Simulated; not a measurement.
A plane-wave DFT run (scalar-relativistic PAW potentials unless the input names others): input and command.

```yaml
crystal:
  lattice:
    - [3.6874619888, -3.6956001329, -0.0068881401]
    - [3.6874619888, 3.6956001329, -0.0068881401]
    - [-3.6364628673, 0.0, 4.1727047901]
  atoms:
    - { symbol: Zn, position: [0.3710414578, 0.6289585422, 0.75] }
    - { symbol: Zn, position: [0.6289585422, 0.3710414578, 0.25] }
    - { symbol: As, position: [0.3016485664, 0.0348611805, 0.568346235] }
    - { symbol: As, position: [0.9651388195, 0.6983514336, 0.931653765] }
    - { symbol: As, position: [0.6983514336, 0.9651388195, 0.431653765] }
    - { symbol: As, position: [0.0348611805, 0.3016485664, 0.068346235] }
basis:
  ecutwfc: 420
kpoints:
  mp_grid: { grid: [8, 8, 10] }
hamiltonian:
  xc: pbe
scf:
  occupations: { method: gaussian, width: 0.1 }
  convergence: { dr2_threshold: 1.0e-20 }
  max_iter: 80
output:
  forces: true
  eigenvalues: true
  stress: true
```

```bash
dft run input.yaml --threads 1 --pin off --max-ram 2560MiB --backend cpu --events-out ev --progress --plain --runs-dir out
```

Abridged log:
```
Basis set: ecut = 420 eV, 2245 PW (Γ), exchange–correlation on 72×72×80 points (8 copies of the dense FFT grid, shifted against one another)
Bands: 51, of which v1, the nominal top of the filled ones, is band 42 counted from 1 (41 counted from 0)
Symmetry: 4 space group operations
k-points: 186 of 640
SCF iter   1: F=—  HF=-26062.065156 eV  |F-HF|=—  |Δ(HF+E_count)|=         —  Δρ=1.54e-3  dr2=1.96e-3  ethr=1.77e-3  ⟨swp⟩=6.3  Hψ=35948  notcnv=0  defer=48
SCF iter   2: F=—  HF=-26062.064814 eV  |F-HF|=—  |Δ(HF+E_count)|=   3.43e-4  Δρ=9.65e-4  dr2=8.42e-4  ethr=2.33e-6  ⟨swp⟩=1.6  Hψ=11127  notcnv=0  defer=76
SCF iter   3: F=—  HF=-26062.065126 eV  |F-HF|=—  |Δ(HF+E_count)|=   3.12e-4  Δρ=1.88e-4  dr2=5.96e-5  ethr=1.00e-6  ⟨swp⟩=2.0  Hψ=16755  notcnv=0  defer=76
SCF iter   4: F=—  HF=-26062.065045 eV  |F-HF|=—  |Δ(HF+E_count)|=   8.10e-5  Δρ=1.01e-4  dr2=1.28e-5  ethr=7.09e-8  ⟨swp⟩=2.0  Hψ=16760  notcnv=0  defer=76
SCF iter   5: F=—  HF=-26062.065046 eV  |F-HF|=—  |Δ(HF+E_count)|=   9.79e-7  Δρ=6.78e-5  dr2=3.72e-6  ethr=1.52e-8  ⟨swp⟩=2.0  Hψ=16760  notcnv=0  defer=76
SCF iter   6: F=—  HF=-26062.065044 eV  |F-HF|=—  |Δ(HF+E_count)|=   2.03e-6  Δρ=3.05e-5  dr2=7.14e-7  ethr=4.42e-9  ⟨swp⟩=2.0  Hψ=12421  notcnv=0  defer=76
SCF iter   7: F=—  HF=-26062.065044 eV  |F-HF|=—  |Δ(HF+E_count)|=   2.70e-7  Δρ=6.69e-6  dr2=4.38e-8  ethr=8.50e-10  ⟨swp⟩=2.0  Hψ=16757  notcnv=0  defer=76
SCF iter   8: F=—  HF=-26062.065044 eV  |F-HF|=—  |Δ(HF+E_count)|=   1.84e-8  Δρ=1.29e-6  dr2=1.91e-9  ethr=5.21e-11  ⟨swp⟩=2.0  Hψ=13329  notcnv=0  defer=76
   ...
SCF iter  13: F=—  HF=-26062.065044 eV  |F-HF|=—  |Δ(HF+E_count)|=  3.64e-12  Δρ=3.08e-9  dr2=1.54e-14  ethr=9.27e-17 (applied; sched 1.00e-12)  ⟨swp⟩=2.0  Hψ=12714  notcnv=0  defer=550
SCF iter  14: F=—  HF=-26062.065044 eV  |F-HF|=—  |Δ(HF+E_count)|=  3.64e-12  Δρ=2.41e-9  dr2=4.93e-15  ethr=1.84e-17 (applied; sched 1.00e-12)  ⟨swp⟩=2.7  Hψ=16748  notcnv=0  defer=550
SCF iter  15: F=—  HF=-26062.065044 eV  |F-HF|=—  |Δ(HF+E_count)|=    0.00e0  Δρ=6.44e-10  dr2=5.60e-16  ethr=5.87e-18 (applied; sched 1.00e-12)  ⟨swp⟩=2.0  Hψ=12498  notcnv=0  defer=550
SCF iter  16: F=—  HF=-26062.065044 eV  |F-HF|=—  |Δ(HF+E_count)|=  7.28e-12  Δρ=2.05e-10  dr2=5.72e-17  ethr=9.19e-19 (applied; sched 1.00e-12)  ⟨swp⟩=2.0  Hψ=12294  notcnv=0  defer=550
SCF iter  17: F=—  HF=-26062.065044 eV  |F-HF|=—  |Δ(HF+E_count)|=  7.28e-12  Δρ=5.55e-11  dr2=4.56e-18  ethr=9.19e-19 (applied; sched 1.00e-12)  ⟨swp⟩=1.0  Hψ=8936  notcnv=0  defer=550
SCF iter  18: F=—  HF=-26062.065044 eV  |F-HF|=—  |Δ(HF+E_count)|=    0.00e0  Δρ=1.51e-11  dr2=3.16e-19  ethr=9.19e-19 (applied; sched 1.00e-12)  ⟨swp⟩=1.0  Hψ=8936  notcnv=0  defer=550
SCF iter  19: F=—  HF=-26062.065044 eV  |F-HF|=—  |Δ(HF+E_count)|=    0.00e0  Δρ=3.93e-12  dr2=2.31e-20  ethr=9.19e-19 (applied; sched 1.00e-12)  ⟨swp⟩=1.0  Hψ=8936  notcnv=0  defer=550
SCF iter  20: F=-26062.065044 eV  HF=-26062.065044 eV  |F-HF|=3.64e-12  |Δ(HF+E_count)|=  7.28e-12  Δρ=1.32e-12  dr2=3.52e-21  ethr=1.00e-12  ⟨swp⟩=4.9  Hψ=16567  notcnv=0
SCF 1 converged in 20 iterations: F = -26062.065044 eV  dr2 = 3.52e-21
SCF converged after 20 iterations
Free energy (F): -26062.065044 eV
Harris-Foulkes:  -26062.065044 eV  (|F-HF|=3.64e-12)
Internal energy: -26062.057457 eV  (E = F + TS)
E sigma→0 (E₀):  -26062.061250 eV
Entropy (-TS):   -0.007587 eV (-1.264 meV/atom)
Fermi energy:    10.758650 eV
--- Forces (eV/Å), atoms counted from 1 ---
  atom   1  Zn     0.00000000    -0.00272473     0.00000000
  atom   2  Zn     0.00000000     0.00272473     0.00000000
  atom   3  As    -0.00083336    -0.00042237     0.00096109
  atom   4  As     0.00083336    -0.00042237    -0.00096109
  atom   5  As     0.00083336     0.00042237    -0.00096109
  atom   6  As    -0.00083336     0.00042237     0.00096109
--- Stress (GPa, compression-positive) ---
        0.010277       0.000000      -0.012447
        0.000000       0.008837       0.000000
       -0.012447       0.000000      -0.002306
  P = ⅓ Tr σ = 0.0056 GPa (0.056 kbar)
```

One setting here is needlessly strict: a threshold far tighter than needed (scf.convergence.dr2_threshold: not typed → 1e-20). It leaves the result as it was and can only cost iterations: the run converged in 20 SCF iterations with an energy at zero smearing within 0.01 meV/atom of the reference's, pressure 0.01 GPa, largest force 0.003 eV/Å, no gap on the mesh. A reference run on usual settings, whose relaxation ended at this geometry, converged, and the end of its own relaxation has pressure 0.01 GPa, largest force 0.003 eV/Å, no gap on the mesh.

The run took 51 s on 1 thread of Intel(R) Xeon(R) 6975P-C (Granite Rapids), on a shared host, peak memory 0.95 GiB.